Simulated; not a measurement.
# MgGeP2: how the settings move a single-point run

How sensitive is a single-point run of MgGeP2 to its settings? A reference run comes first, then three runs with altered input. The cell is built on a prototype (ordering on zincblende) and needn't be the phase found in nature.

Method: reference: DFT, HSE06, plane waves, PAW.

1 further run of the same task is left out (for a known fault of the program).

### 1 The starting structure

It takes space group R3m (No. 160, trigonal). Conventional cell: a = 3.972 Å, b = 3.972 Å, c = 19.825 Å, α = 90.00°, β = 90.00°, γ = 120.00°. Around Mg (site symmetry 3m) lie 4 P at 2.43 to 2.62 Å. Ge (site symmetry 3m) has 4 P at 2.23 to 2.48 Å as nearest neighbours. Around P (site symmetry 3m) lie 1 Ge at 2.23 Å and 3 Mg at 2.43 Å. Around P (site symmetry 3m) lie 3 Ge at 2.48 Å and 1 Mg at 2.62 Å.

Coordinates:

```cif
data_structure
_symmetry_space_group_name_H-M 'R3m:H'
_symmetry_Int_Tables_number 160
_cell_length_a 3.9720
_cell_length_b 3.9720
_cell_length_c 19.8247
_cell_angle_alpha 90.000
_cell_angle_beta 90.000
_cell_angle_gamma 120.000
_cell_volume 270.86
loop_
_atom_site_label
_atom_site_type_symbol
_atom_site_symmetry_multiplicity
_atom_site_Wyckoff_symbol
_atom_site_fract_x
_atom_site_fract_y
_atom_site_fract_z
_atom_site_occupancy
Mg1 Mg 3 a 0.66667 0.33333 0.32787 1
Ge1 Ge 3 a 0.33333 0.66667 0.17484 1
P1 P 3 a 0.33333 0.66667 0.28715 1
P2 P 3 a 0.00000 0.00000 0.12681 1
```

### 2 Reference

Input file input.yaml:

```yaml
crystal:
  lattice:
    - [1.9859915624, 1.1466127631, 6.6082300528]
    - [-1.9859915624, 1.1466127631, 6.6082300528]
    - [0.0, -2.2932255263, 6.6082300528]
  atoms:
    - { symbol: Mg, position: [1.0054678395, 0.0054678395, 0.0054678395] }
    - { symbol: Ge, position: [0.4918225954, 0.4918225954, 0.4918225954] }
    - { symbol: P, position: [0.379515156, 0.379515156, 0.379515156] }
    - { symbol: P, position: [0.8731944091, 0.8731944091, 0.8731944091] }
kpoints:
  mp_grid: { grid: [4, 4, 4] }
hamiltonian:
  xc: hse06
scf:
  occupations: { method: fermi_dirac, width: 0.02 }
  n_extra_bands: 5
output:
  forces: true
  stress: true
  eigenvalues: true
```

On the command line:

```console
> dft run input.yaml --threads 4 --pin off --max-ram 3686MiB --backend cpu --events-out ev --progress --plain --runs-dir out
```

What it wrote, shortened:

```text
Warning: output.stress: scf.convergence.dr2_threshold = 1e-7 eV (the SCF's general default) is looser than the 4e-10 eV advised for a printed stress (1e-10 eV for each atom of the cell: 4). What an SCF threshold leaves in a stress goes as its square root, and in the free energy as the [...]
Warning: output.stress: scf.exx.energy_threshold = 1e-6 eV is looser than the 4e-8 eV advised for a stress under a hybrid functional (1e-8 eV for each atom of the cell: 4). Every SCF of the exchange loop can meet its threshold on dr2 while the loop round them stops early: no threshold on [...]
Warning: RAYON_NUM_THREADS=4 ignored (pool sized by the plan → 4); use --threads N
[...]
scf.n_extra_bands = 5 over 17 filled bands (N_el = 34.0): the run solves 22 bands
[...]
Pseudopotentials: kind: paw
Pseudopotential: Mg, paw, valence charge 10, recommended cutoff 420 eV (normal), Mg.paw
Pseudopotential: Ge, paw, valence charge 14, recommended cutoff 420 eV (normal), Ge.paw
Pseudopotential: P, paw, valence charge 5, recommended cutoff 420 eV (normal), P.paw
Functional definition: HSE06
[...]
Crystal: 4 atoms, lattice volume = 90.288 Å³
Basis set: ecut = 420 eV, 1775 PW (Γ), FFT grids on a1−a3, a2−a3, a3, exchange–correlation on 54×54×96 points (8 copies of the dense FFT grid, shifted against one another)
Bands: 22, of which v1, the nominal top of the filled ones, is band 17 counted from 1 (16 counted from 0)
Symmetry: 6 space group operations
Space group: R3m (ITA 160), of the structure as read, at distance tolerance 4.5e-5 Å
k-points: 13 of 64 (time reversal used)
[...]
SCF iter   1: F=—  HF=-7730.836596 eV  |F-HF|=—  |Δ(HF+E_count)|=         —  Δρ=1.67e-3  dr2=6.95e-3  ethr=1.77e-3  ⟨swp⟩=9.0  Hψ=1260  notcnv=0
[...]
Frozen-core exchange: fock
[...]
SCF 2 stopped early in 7 iterations: F = -7732.980545 eV  dr2 = 3.21e-6
[...]
hybrid outer 1: dexx = +2.195e-2 eV, tail = 7.79e-5 eV
[...]
Frozen-core exchange: fock
[...]
hybrid outer 2: dexx = +6.754e-7 eV, tail = 3.14e-8 eV, Δε = 4.27e-3 eV (about 1.55e-4 eV left of the loop's levels), ΔF = 1.76e-2 eV/Å (tail 2.82e-3)
[...]
Frozen-core exchange: fock
[...]
SCF iter   2: F=-7732.980826 eV  HF=-7732.980826 eV  |F-HF|=1.90e-10  |Δ(HF+E_count)|=  9.40e-10  Δρ=9.26e-7  dr2=3.88e-10  ethr=6.93e-12  ⟨swp⟩=3.6  Hψ=702  notcnv=0  defer=2
[...]
hybrid outer 3: dexx = +3.013e-10 eV, tail = 1.20e-9 eV, Δε = 8.47e-5 eV (about 4.23e-5 eV left of the loop's levels), ΔF = 7.88e-5 eV/Å (tail 1.69e-4)
hybrid SCF converged: 3 outer / 14 inner (+9 warm-up), last move |dexx| = 3.01e-10 eV, tail = 1.20e-9 eV
Stability not checked: this state was not tested for a lower state beside it, because the functional holds exact exchange (a hybrid, or Hartree-Fock), whose exchange loop this test does not read (fock_operator; see scf.lower_state_search)
Free energy (F): -7732.980826 eV
Frozen-core exchange: fock
[...]
E sigma→0 (E₀):  -7732.980309 eV
Entropy (-TS):   -0.001033 eV (-0.258 meV/atom)
Fermi energy:    5.552661 eV
[...]
--- Forces (eV/Å), atoms counted from 1 ---
  atom   1  Mg    -0.00000000    -0.00000000     0.06980885
  atom   2  Ge    -0.00000000    -0.00000000     0.00199632
  atom   3  P      0.00000000     0.00000000    -0.04870892
  atom   4  P      0.00000000     0.00000000    -0.02313045
[...]
--- Stress (GPa, compression-positive) ---
       -0.067796       0.000000      -0.000000
        0.000000      -0.067796       0.000000
       -0.000000       0.000000      -0.137253
  P = ⅓ Tr σ = -0.0909 GPa (-0.909 kbar)
--- Band table (eV; the first three rows and the last of 13) ---
  k-point 0: bands = ["-74.2813", "-39.1809", "-39.1679", "-39.1679", "-22.9421", "-22.9421", "-22.9111", "-22.8877", "-22.8877", "-8.6919", "-5.5766", "-1.6568", "3.2588", "3.2588", "4.4387", "5.2534", "5.5509", "5.5509", "8.6755", "8.6755", "9.5258", "10.6504"]
[...]
```

Wall time 46 s (4 threads of Arm Neoverse N1, shared host); peak memory 1.5 GiB.

### 3 Variant: mp_grid.grid [6, 6, 6], xc pbe, accuracy low

input.yaml, as its differences from that of step 2:

```diff
@@ -11,5 +11,5 @@
 kpoints:
-  mp_grid: { grid: [4, 4, 4] }
+  mp_grid: { grid: [6, 6, 6] }
 hamiltonian:
-  xc: hse06
+  xc: pbe
 scf:
@@ -21 +21,2 @@
   eigenvalues: true
+accuracy: low
```

On the command line:

```console
> dft run input.yaml --threads 4 --pin off --max-ram 3686MiB --backend cpu --events-out ev --progress --plain --runs-dir out
```

What it wrote, shortened:

```text
Warning: RAYON_NUM_THREADS=4 ignored (pool sized by the plan → 4); use --threads N
[...]
scf.n_extra_bands = 5 over 17 filled bands (N_el = 34.0): the run solves 22 bands
[...]
Pseudopotentials: kind: paw
Pseudopotential: Mg, paw, valence charge 10, recommended cutoff 420 eV (normal), Mg.paw
Pseudopotential: Ge, paw, valence charge 14, recommended cutoff 420 eV (normal), Ge.paw
Pseudopotential: P, paw, valence charge 5, recommended cutoff 420 eV (normal), P.paw
Functional definition: PBE
[...]
Crystal: 4 atoms, lattice volume = 90.288 Å³
Basis set: ecut = 420 eV, 1775 PW (Γ), FFT grids on a1−a3, a2−a3, a3, exchange–correlation on 54×54×96 points (8 copies of the dense FFT grid, shifted against one another)
Bands: 22, of which v1, the nominal top of the filled ones, is band 17 counted from 1 (16 counted from 0)
Symmetry: 6 space group operations
[...]
SCF iter   1: F=—  HF=-7730.915647 eV  |F-HF|=—  |Δ(HF+E_count)|=         —  Δρ=2.65e-3  dr2=2.76e-2  ethr=1.77e-3  ⟨swp⟩=6.8  Hψ=3795  notcnv=0
[...]
SCF iter   7: F=-7730.907718 eV  HF=-7730.907718 eV  |F-HF|=5.71e-9  |Δ(HF+E_count)|=   4.00e-8  Δρ=2.85e-6  dr2=5.75e-9  ethr=2.94e-10  ⟨swp⟩=9.8  Hψ=3476  notcnv=0
[...]
SCF converged after 7 iterations
Free energy (F): -7730.907718 eV
[...]
E sigma→0 (E₀):  -7730.907189 eV
Entropy (-TS):   -0.001058 eV (-0.264 meV/atom)
Fermi energy:    5.843521 eV
[...]
--- Forces (eV/Å), atoms counted from 1 ---
  atom   1  Mg    -0.00000000     0.00000000    -0.03861966
  atom   2  Ge    -0.00000000    -0.00000000     0.16715972
  atom   3  P      0.00000000     0.00000000    -0.22686017
  atom   4  P      0.00000000    -0.00000000     0.09835503
[...]
--- Stress (GPa, compression-positive) ---
        1.524703       0.000000      -0.000000
        0.000000       1.524703      -0.000000
       -0.000000      -0.000000       1.936100
  P = ⅓ Tr σ = 1.6618 GPa (16.618 kbar)
--- Band table (eV; the first three rows and the last of 32) ---
[... band rows left out ...]
[...]
```

Run time: 3.2 s. Hardware: 4 threads of Arm Neoverse N1, shared host; peak memory 0.39 GiB.

After a change of functional the difference of the totals has no physical meaning; the pressure goes from -0.1 to 1.7 GPa and the largest force goes from 0.07 to 0.23 eV/Å. The k-point mesh and accuracy level changed too. Cost: 7 SCF cycles against 23, 3.2 s against 46 s.

### 4 Changing settings: exchange pbe, correlation pbe, coeff 0.4, omega 0.1

input.yaml, as its differences from that of step 2:

```diff
@@ -13,3 +13,3 @@
 hamiltonian:
-  xc: hse06
+  xc: { exchange: pbe, correlation: pbe, exx: { coeff: 0.4, omega: 0.1 } }
 scf:
```

On the command line:

```console
> dft run input.yaml --threads 4 --pin off --max-ram 3686MiB --backend cpu --events-out ev --progress --plain --runs-dir out
```

What it wrote, shortened:

```text
Warning: output.stress: scf.convergence.dr2_threshold = 1e-7 eV (the SCF's general default) is looser than the 4e-10 eV advised for a printed stress (1e-10 eV for each atom of the cell: 4). What an SCF threshold leaves in a stress goes as its square root, and in the free energy as the [...]
Warning: output.stress: scf.exx.energy_threshold = 1e-6 eV is looser than the 4e-8 eV advised for a stress under a hybrid functional (1e-8 eV for each atom of the cell: 4). Every SCF of the exchange loop can meet its threshold on dr2 while the loop round them stops early: no threshold on [...]
Warning: RAYON_NUM_THREADS=4 ignored (pool sized by the plan → 4); use --threads N
[...]
scf.n_extra_bands = 5 over 17 filled bands (N_el = 34.0): the run solves 22 bands
[...]
Pseudopotentials: kind: paw
Pseudopotential: Mg, paw, valence charge 10, recommended cutoff 420 eV (normal), Mg.paw
Pseudopotential: Ge, paw, valence charge 14, recommended cutoff 420 eV (normal), Ge.paw
Pseudopotential: P, paw, valence charge 5, recommended cutoff 420 eV (normal), P.paw
Functional definition: unnamed
[...]
Crystal: 4 atoms, lattice volume = 90.288 Å³
[...]
Frozen-core exchange: fock
[...]
SCF iter  10: F=-7734.470482 eV  HF=-7734.470482 eV  |F-HF|=7.46e-11  |Δ(HF+E_count)|=  1.30e-10  Δρ=3.90e-7  dr2=1.48e-10  ethr=3.94e-12  ⟨swp⟩=3.6  Hψ=581  notcnv=0  defer=6
[...]
hybrid outer 4: dexx = +2.097e-6 eV, tail = 2.81e-8 eV, Δε = 2.90e-3 eV (about 1.94e-4 eV left of the loop's levels), ΔF = 4.98e-3 eV/Å (tail 5.76e-4)
hybrid SCF converged: 4 outer / 31 inner (+9 warm-up), last move |dexx| = 2.10e-6 eV, tail = 2.81e-8 eV
Stability not checked: this state was not tested for a lower state beside it, because the functional holds exact exchange (a hybrid, or Hartree-Fock), whose exchange loop this test does not read (fock_operator; see scf.lower_state_search)
Free energy (F): -7734.470482 eV
Frozen-core exchange: fock
[...]
E sigma→0 (E₀):  -7734.470482 eV
Fermi energy:    5.340816 eV
[...]
--- Forces (eV/Å), atoms counted from 1 ---
  atom   1  Mg    -0.00000000    -0.00000000     0.17666047
  atom   2  Ge    -0.00000000     0.00000000    -0.18314284
  atom   3  P     -0.00000000    -0.00000000     0.09239991
  atom   4  P      0.00000000     0.00000000    -0.08584143
[...]
--- Stress (GPa, compression-positive) ---
       -1.753930       0.000000       0.000000
        0.000000      -1.753930      -0.000000
        0.000000      -0.000000      -1.529937
  P = ⅓ Tr σ = -1.6793 GPa (-16.793 kbar)
--- Band table (eV; the first three rows and the last of 13) ---
[... band rows left out ...]
[...]
```

Run time: 55 s. Hardware: 4 threads of Arm Neoverse N1, shared host; peak memory 1.5 GiB.

After a change of functional the difference of the totals has no physical meaning; the pressure goes from -0.1 to -1.7 GPa, a gap of 0.62 eV opens on the mesh and the largest force goes from 0.07 to 0.18 eV/Å. At this fixed cell a lower pressure means that this functional prefers a smaller volume than the reference.

### 5 Variant: ecutwfc 600

input.yaml, as its differences from that of step 2:

```diff
@@ -21 +21,3 @@
   eigenvalues: true
+basis:
+  ecutwfc: 600
```

On the command line:

```console
> dft run input.yaml --threads 4 --pin off --max-ram 3686MiB --backend cpu --events-out ev --progress --plain --runs-dir out
```

What it wrote, shortened:

```text
Warning: output.stress: scf.convergence.dr2_threshold = 1e-7 eV (the SCF's general default) is looser than the 4e-10 eV advised for a printed stress (1e-10 eV for each atom of the cell: 4). What an SCF threshold leaves in a stress goes as its square root, and in the free energy as the [...]
Warning: output.stress: scf.exx.energy_threshold = 1e-6 eV is looser than the 4e-8 eV advised for a stress under a hybrid functional (1e-8 eV for each atom of the cell: 4). Every SCF of the exchange loop can meet its threshold on dr2 while the loop round them stops early: no threshold on [...]
Warning: RAYON_NUM_THREADS=4 ignored (pool sized by the plan → 4); use --threads N
[...]
scf.n_extra_bands = 5 over 17 filled bands (N_el = 34.0): the run solves 22 bands
[...]
Pseudopotentials: kind: paw
Pseudopotential: Mg, paw, valence charge 10, recommended cutoff 420 eV (normal), Mg.paw
Pseudopotential: Ge, paw, valence charge 14, recommended cutoff 420 eV (normal), Ge.paw
Pseudopotential: P, paw, valence charge 5, recommended cutoff 420 eV (normal), P.paw
Functional definition: HSE06
[...]
Crystal: 4 atoms, lattice volume = 90.288 Å³
[...]
hybrid outer 3: dexx = +2.439e-10 eV, tail = 8.26e-10 eV, Δε = 5.18e-5 eV (about 2.34e-5 eV left of the loop's levels), ΔF = 8.80e-5 eV/Å (tail 1.39e-4)
hybrid SCF converged: 3 outer / 14 inner (+9 warm-up), last move |dexx| = 2.44e-10 eV, tail = 8.26e-10 eV
Stability not checked: this state was not tested for a lower state beside it, because the functional holds exact exchange (a hybrid, or Hartree-Fock), whose exchange loop this test does not read (fock_operator; see scf.lower_state_search)
Free energy (F): -7732.984596 eV
Frozen-core exchange: fock
[...]
E sigma→0 (E₀):  -7732.984079 eV
Entropy (-TS):   -0.001033 eV (-0.258 meV/atom)
Fermi energy:    5.552302 eV
[...]
--- Forces (eV/Å), atoms counted from 1 ---
  atom   1  Mg    -0.00000000    -0.00000000     0.06957303
  atom   2  Ge    -0.00000000    -0.00000000     0.00218646
  atom   3  P      0.00000000     0.00000000    -0.04862557
  atom   4  P      0.00000000     0.00000000    -0.02315537
[...]
--- Stress (GPa, compression-positive) ---
       -0.068587       0.000000      -0.000000
        0.000000      -0.068587       0.000000
       -0.000000       0.000000      -0.138354
  P = ⅓ Tr σ = -0.0918 GPa (-0.918 kbar)
--- Band table (eV; the first three rows and the last of 13) ---
[... band rows left out ...]
[...]
```

Run time: 89 s. Hardware: 4 threads of Arm Neoverse N1, shared host; peak memory 2.6 GiB.

Changing the cutoff moves the energy by -0.9 meV/atom. More plane waves (600 against 420 eV) lower the energy, so the reference carries about that much basis error. Cost: 89 s against 46 s.

### 6 Comparison

| run | ending | energy change | pressure (GPa) | gap (eV) | force (eV/Å) | cycles | time |
| --- | --- | --- | --- | --- | --- | --- | --- |
| reference | converged | 0 | -0.1 | 0.00 | 0.07 | 23 | 46 s |
| 1: mp_grid.grid [6, 6, 6], xc pbe, accuracy low | converged | not comparable | 1.7 | 0.00 | 0.23 | 7 | 3.2 s |
| 2: exchange pbe, correlation pbe, coeff 0.4, omega 0.1 | converged | not comparable | -1.7 | 0.62 | 0.18 | 40 | 55 s |
| 3: ecutwfc 600 | converged | -0.9 meV/atom | -0.1 | 0.00 | 0.07 | 23 | 89 s |

Residual by cycle in the longest SCF loop of each run; runs are numbered as in the table. The quantity is the density residual dr2, in eV.

```
cycle  reference   run 1    run 2    run 3
    1    0.00695  0.0276   1.7e-5  0.00691
    2    0.00581  0.0268   1.2e-5  0.00582
    3     2.9e-4  1.0e-4   1.9e-6   2.9e-4
    4     4.6e-4  9.8e-6   3.1e-7   4.5e-4
    5     4.8e-6  2.5e-6   2.4e-7   4.4e-6
    6     8.2e-7  1.1e-7   1.0e-7   7.4e-7
    7     4.9e-8  5.8e-9   1.7e-8   4.4e-8
    8     6.1e-9       -   9.9e-9   4.2e-9
    9    1.9e-10       -   1.7e-9  1.0e-10
   10          -       -  1.5e-10        -
```

**Reading.** «ecutwfc 600» moves the energy by -0.9 meV/atom. Of the variants the dearest is «ecutwfc 600» (89 s), the cheapest «mp_grid.grid [6, 6, 6], xc pbe, accuracy low» (3.2 s), on a shared host.
